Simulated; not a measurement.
Ba₂ZnP₂ (I4/mmm) at 2 levels of theory

One geometry, relaxed with PBE; plane waves with PAW potentials, scalar-relativistic. No spin polarisation. Gaps are the least over mesh and band path; pressure is positive in compression.

```xyz
5
Lattice="-2.3445 2.3445 7.7675 2.3445 -2.3445 7.7675 2.3445 2.3445 -7.7675" Properties=species:S:1:pos:R:3 pbc="T T T"
Ba    0.0000    0.0000    5.3809
Ba    0.0000    0.0000   10.1541
Zn    0.0000    0.0000    0.0000
P     0.0000    0.0000    2.2143
P     0.0000    0.0000   13.3207
```

```tsv
level	cutoff (eV)	k mesh	gap (eV)	pressure (GPa)
PBE	420	10×10×10	0.45	0.0
```

Q: What comes out on the same cell with r2SCAN?

A:
```
 level  cutoff (eV)    k mesh  gap (eV)  pressure (GPa)
r2SCAN          500  10×10×10      0.65            -0.3
```

Spin-orbit coupling matters for the bands of heavy elements and is left out.

The structure comes from a generated guess; another structure or a mixture of phases may lie lower.

Wall times with 5 atoms in the input, where recorded: PBE cell relaxation (2 runs), 41 s to 1.7 min each; PBE single point, 2.5 min; r2SCAN single point, 4.5 min. They ran on one thread of Arm Neoverse V2. Each time covers all that its run computed. The hosts were shared, and the program was a development build.
